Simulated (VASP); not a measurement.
Write the native input for VASP 6.6.1 that does the following.

- Task: work function
- Functional: r2SCAN
- Potentials or basis: VASP PAW PBE potentials, release 64 (Sr_sv, O)
- Cutoff: 520 eV
- k mesh: 7 × 7 × 1
- Occupations: gaussian, width 0.03 eV
- Spin: no spin polarisation
- Dipole correction: yes
- Further INCAR settings: ALGO = Normal; EDIFF = 1e-06

The structure of SrO lies in POSCAR:

```
SrO                                     
1.0
    3.6543561400      0.0000000000      0.0000000000
    0.0000000000      3.6543561400      0.0000000000
    0.0000000000      0.0000000000     21.7520600000
  Sr              O             
     4     4
Direct
     0.0000000000000000    0.0000000000000000    0.3229991120216639
     0.5000000000000000    0.5000000000000000    0.4405660178091916
     0.0000000000000000    0.0000000000000000    0.5594339821908086
     0.5000000000000000    0.5000000000000000    0.6770008879783360
     0.5000000000000000    0.5000000000000000    0.3259535867390934
     1.0000000000000000    0.0000000000000000    0.4389259368206796
     0.5000000000000000    0.5000000000000000    0.5610740631793204
     0.0000000000000000    0.0000000000000000    0.6740464132609066
```

The cell was built by a generator and needn't be a form met in nature.

These files were run (other wordings do the same):

INCAR

```
  PREC = Accurate
  ENCUT = 520
  EDIFF = 1E-6
  ISMEAR = 0
  SIGMA = 0.03
  LREAL = False
  LASPH = True
  NELM = 100
  ALGO = Normal
  ISIF = 2
  LWAVE = False
  LCHARG = True
  LDIPOL = True
  IDIPOL = 3
  DIPOL = 0.5 0.5 0.500
  METAGGA = R2SCAN
  LMIXTAU = True
  LVHAR = True
  LVACPOTAV = True
  KPAR = 2
```

KPOINTS

```
Automatic mesh
0
Gamma
  7 7 1
```

Potentials or basis: VASP PAW PBE potentials, release 64 (Sr_sv, O).

Launch:

```bash
$ cat potpaw_PBE.64/Sr_sv/POTCAR potpaw_PBE.64/O/POTCAR > POTCAR
$ mpirun -np 2 vasp_std > vasp.out
```

Results of the run:

The largest force is 0.007 eV/Å. The band gap on the k mesh is 2.87 eV, direct. The ionisation potential of the upper face is 3.69 eV.

Caveat: the PAW data sets were made with another functional, which shifts forces and pressure a little.

Run time: 9.2 min on 2 MPI ranks on AMD EPYC 9R45 (Zen 5), on a shared host, peak memory 0.43 GiB a rank.
